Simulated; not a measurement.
Input, command and steps of a relaxation.

```yaml
crystal:
  lattice:
    - [3.0519492634, 1.7620437287, 5.1360760673]
    - [-3.0519492634, 1.7620437287, 5.1360760673]
    - [0.0, -3.5240874575, 5.1360760673]
  atoms:
    - { symbol: In, position: [0.5, 0.5, 0.5] }
    - { symbol: In, position: [0.0, 0.0, 0.0] }
    - { symbol: P, position: [0.1775, 0.3225, 0.75] }
    - { symbol: P, position: [0.75, 0.1775, 0.3225] }
    - { symbol: P, position: [0.3225, 0.75, 0.1775] }
    - { symbol: P, position: [0.8225, 0.6775, 0.25] }
    - { symbol: P, position: [0.25, 0.8225, 0.6775] }
    - { symbol: P, position: [0.6775, 0.25, 0.8225] }
basis:
  ecutwfc: 420
kpoints:
  mp_grid: { grid: [3, 3, 3] }
hamiltonian:
  xc: pbe
scf:
  occupations: { method: gaussian, width: 0.1 }
  lower_state_search: "off"
output:
  forces: true
  stress: true
  eigenvalues: true
relax:
  adjacent_minimum: "off"
  f_tol: 0.04
  max_steps: 70
  cell: { stress_tol: 0.4 }
```

```bash
dft run input.yaml --threads 1 --pin off --max-ram 2560MiB --backend cpu --events-out ev --progress --plain --runs-dir out
```

Method: DFT PBE, scalar-relativistic, plane waves, PAW.

Of 35 frames 10 are shown, positions in Å and forces in eV/Å; the SCF threshold varies from step to step. Steps run on the plane waves of an earlier cell, with a Pulay correction in the pressure. The basis is chosen afresh for the last frame, the zero of the energies, and at times for earlier ones too; energy and pressure step there, also at an unchanged geometry. Here that happened at steps 25 (-57 meV/atom, 2.6 GPa), 33 (-3 meV/atom, 0.2 GPa); the frames before carry an error of that size. The mark taken_back stands on steps that the optimiser undid.

```xyz
8
Lattice="3.0519 1.7620 5.1361 -3.0519 1.7620 5.1361 0.0000 -3.5241 5.1361" Properties=species:S:1:pos:R:3:forces:R:3 pbc="T T T" step=1 free_energy_over_end_meV_per_atom=2368.23 pressure_GPa=41.78
In    0.0000    0.0000    7.7041    0.0000    0.0000    0.0000
In    0.0000    0.0000    0.0000    0.0000    0.0000    0.0000
P    -0.4425   -1.7620    6.4201   -2.3259    0.0000    0.0000
P     1.7472    0.4978    6.4201    1.1630   -2.0143    0.0000
P    -1.3047    1.2643    6.4201    1.1630    2.0143    0.0000
P     0.4425    1.7620    8.9881    2.3259    0.0000    0.0000
P    -1.7472   -0.4978    8.9881   -1.1630    2.0143    0.0000
P     1.3047   -1.2643    8.9881   -1.1630   -2.0143    0.0000
8
Lattice="3.3059 1.9087 5.3780 -3.3059 1.9087 5.3780 0.0000 -3.8174 5.3780" Properties=species:S:1:pos:R:3:forces:R:3 pbc="T T T" step=5 free_energy_over_end_meV_per_atom=930.57 pressure_GPa=-5.14
In    0.0000    0.0000    8.0670    0.0000    0.0000    0.0000
In    0.0000    0.0000    0.0000    0.0000    0.0000    0.0000
P    -1.2036   -1.9087    6.7225   -0.9147    0.0000    0.0000
P     2.2548   -0.0880    6.7225    0.4573   -0.7921    0.0000
P    -1.0512    1.9967    6.7225    0.4573    0.7921    0.0000
P     1.2036    1.9087    9.4116    0.9147    0.0000    0.0000
P    -2.2548    0.0880    9.4116   -0.4573    0.7921    0.0000
P     1.0512   -1.9967    9.4116   -0.4573   -0.7921    0.0000
8
Lattice="2.9782 1.7195 4.9380 -2.9782 1.7195 4.9380 0.0000 -3.4389 4.9380" Properties=species:S:1:pos:R:3:forces:R:3 pbc="T T T" step=9 free_energy_over_end_meV_per_atom=523.73 pressure_GPa=21.04 taken_back
In    0.0000    0.0000    7.4070    0.0000    0.0000    0.0000
In    0.0000    0.0000    0.0000    0.0000    0.0000    0.0000
P    -1.8441   -1.7195    6.1725    6.5890    0.0000    0.0000
P     2.4111   -0.7373    6.1725   -3.2945    5.7063    0.0000
P    -0.5671    2.4568    6.1725   -3.2945   -5.7063    0.0000
P     1.8441    1.7195    8.6414   -6.5890    0.0000    0.0000
P    -2.4111    0.7373    8.6414    3.2945   -5.7063    0.0000
P     0.5671   -2.4568    8.6414    3.2945    5.7063    0.0000
8
Lattice="3.1225 1.8028 4.9276 -3.1225 1.8028 4.9276 0.0000 -3.6056 4.9276" Properties=species:S:1:pos:R:3:forces:R:3 pbc="T T T" step=12 free_energy_over_end_meV_per_atom=203.08 pressure_GPa=0.78
In    0.0000    0.0000    7.3915    0.0000    0.0000    0.0000
In    0.0000    0.0000    0.0000    0.0000    0.0000    0.0000
P    -1.8440   -1.8028    6.1595   -0.0174    0.0000    0.0000
P     2.4832   -0.6955    6.1595    0.0087   -0.0150    0.0000
P    -0.6393    2.4983    6.1595    0.0087    0.0150    0.0000
P     1.8440    1.8028    8.6234    0.0174    0.0000    0.0000
P    -2.4832    0.6955    8.6234   -0.0087    0.0150    0.0000
P     0.6393   -2.4983    8.6234   -0.0087   -0.0150    0.0000
8
Lattice="3.0446 1.7578 5.5464 -3.0446 1.7578 5.5464 0.0000 -3.5155 5.5464" Properties=species:S:1:pos:R:3:forces:R:3 pbc="T T T" step=16 free_energy_over_end_meV_per_atom=198.80 pressure_GPa=0.13
In    0.0000    0.0000    8.3196    0.0000    0.0000    0.0000
In    0.0000    0.0000    0.0000    0.0000    0.0000    0.0000
P    -1.7752   -1.7578    6.9330    0.0633    0.0000    0.0000
P     2.4099   -0.6585    6.9330   -0.0316    0.0548    0.0000
P    -0.6347    2.4162    6.9330   -0.0316   -0.0548    0.0000
P     1.7752    1.7578    9.7062   -0.0633    0.0000    0.0000
P    -2.4099    0.6585    9.7062    0.0316   -0.0548    0.0000
P     0.6347   -2.4162    9.7062    0.0316    0.0548    0.0000
8
Lattice="2.7977 1.6152 6.5487 -2.7977 1.6152 6.5487 0.0000 -3.2305 6.5487" Properties=species:S:1:pos:R:3:forces:R:3 pbc="T T T" step=20 free_energy_over_end_meV_per_atom=163.75 pressure_GPa=0.13
In    0.0000    0.0000    9.8231    0.0000    0.0000    0.0000
In    0.0000    0.0000    0.0000    0.0000    0.0000    0.0000
P    -1.5304   -1.6152    8.1859    0.0389    0.0000    0.0000
P     2.1640   -0.5177    8.1859   -0.0195    0.0337    0.0000
P    -0.6337    2.1329    8.1859   -0.0195   -0.0337    0.0000
P     1.5304    1.6152   11.4602   -0.0389    0.0000    0.0000
P    -2.1640    0.5177   11.4602    0.0195   -0.0337    0.0000
P     0.6337   -2.1329   11.4602    0.0195    0.0337    0.0000
8
Lattice="2.6853 1.5504 6.9255 -2.6853 1.5504 6.9255 0.0000 -3.1007 6.9255" Properties=species:S:1:pos:R:3:forces:R:3 pbc="T T T" step=24 free_energy_over_end_meV_per_atom=151.26 pressure_GPa=-0.04
In    0.0000    0.0000   10.3882    0.0000    0.0000    0.0000
In    0.0000    0.0000    0.0000    0.0000    0.0000    0.0000
P    -1.4215   -1.5504    8.6569   -0.0368    0.0000    0.0000
P     2.0534   -0.4559    8.6569    0.0184   -0.0319    0.0000
P    -0.6319    2.0063    8.6569    0.0184    0.0319    0.0000
P     1.4215    1.5504   12.1196    0.0368    0.0000    0.0000
P    -2.0534    0.4559   12.1196   -0.0184    0.0319    0.0000
P     0.6319   -2.0063   12.1196   -0.0184   -0.0319    0.0000
8
Lattice="2.6386 1.5234 7.2415 -2.6386 1.5234 7.2415 0.0000 -3.0468 7.2415" Properties=species:S:1:pos:R:3:forces:R:3 pbc="T T T" step=27 free_energy_over_end_meV_per_atom=53.86 pressure_GPa=1.88
In    0.0000    0.0000   10.8622    0.0000    0.0000    0.0000
In    0.0000    0.0000    0.0000    0.0000    0.0000    0.0000
P    -1.3745   -1.5234    9.0518    0.0620    0.0000    0.0000
P     2.0066   -0.4287    9.0518   -0.0310    0.0537    0.0000
P    -0.6320    1.9521    9.0518   -0.0310   -0.0537    0.0000
P     1.3745    1.5234   12.6726   -0.0620    0.0000    0.0000
P    -2.0066    0.4287   12.6726    0.0310   -0.0537    0.0000
P     0.6320   -1.9521   12.6726    0.0310    0.0537    0.0000
8
Lattice="2.5353 1.4637 8.1466 -2.5353 1.4637 8.1466 0.0000 -2.9275 8.1466" Properties=species:S:1:pos:R:3:forces:R:3 pbc="T T T" step=31 free_energy_over_end_meV_per_atom=4.12 pressure_GPa=-0.63
In    0.0000    0.0000   12.2199    0.0000    0.0000    0.0000
In    0.0000    0.0000    0.0000    0.0000    0.0000    0.0000
P    -1.2617   -1.4637   10.1832   -0.0223    0.0000    0.0000
P     1.8985   -0.3608   10.1832    0.0112   -0.0193    0.0000
P    -0.6368    1.8245   10.1832    0.0112    0.0193    0.0000
P     1.2617    1.4637   14.2565    0.0223    0.0000    0.0000
P    -1.8985    0.3608   14.2565   -0.0112    0.0193    0.0000
P     0.6368   -1.8245   14.2565   -0.0112   -0.0193    0.0000
8
Lattice="2.5202 1.4551 8.1535 -2.5202 1.4551 8.1535 0.0000 -2.9101 8.1535" Properties=species:S:1:pos:R:3:forces:R:3 pbc="T T T" step=35 free_energy_over_end_meV_per_atom=0.00 pressure_GPa=0.06
In    0.0000    0.0000   12.2303    0.0000    0.0000    0.0000
In    0.0000    0.0000    0.0000    0.0000    0.0000    0.0000
P    -1.2475   -1.4551   10.1919   -0.0062    0.0000    0.0000
P     1.8839   -0.3528   10.1919    0.0031   -0.0054    0.0000
P    -0.6364    1.8079   10.1919    0.0031    0.0054    0.0000
P     1.2475    1.4551   14.2687    0.0062    0.0000    0.0000
P    -1.8839    0.3528   14.2687   -0.0031    0.0054    0.0000
P     0.6364   -1.8079   14.2687   -0.0031   -0.0054    0.0000
```

The start puts this composition into another compound's structure type, which needn't suit it. At the end the space group is R-3c (tolerance 0.05 Å).

Time: 47 s on 1 thread of AMD EPYC 9R45 96-Core Processor (Zen 5), with other jobs on the host, peak memory 0.56 GiB.

The k mesh is coarse.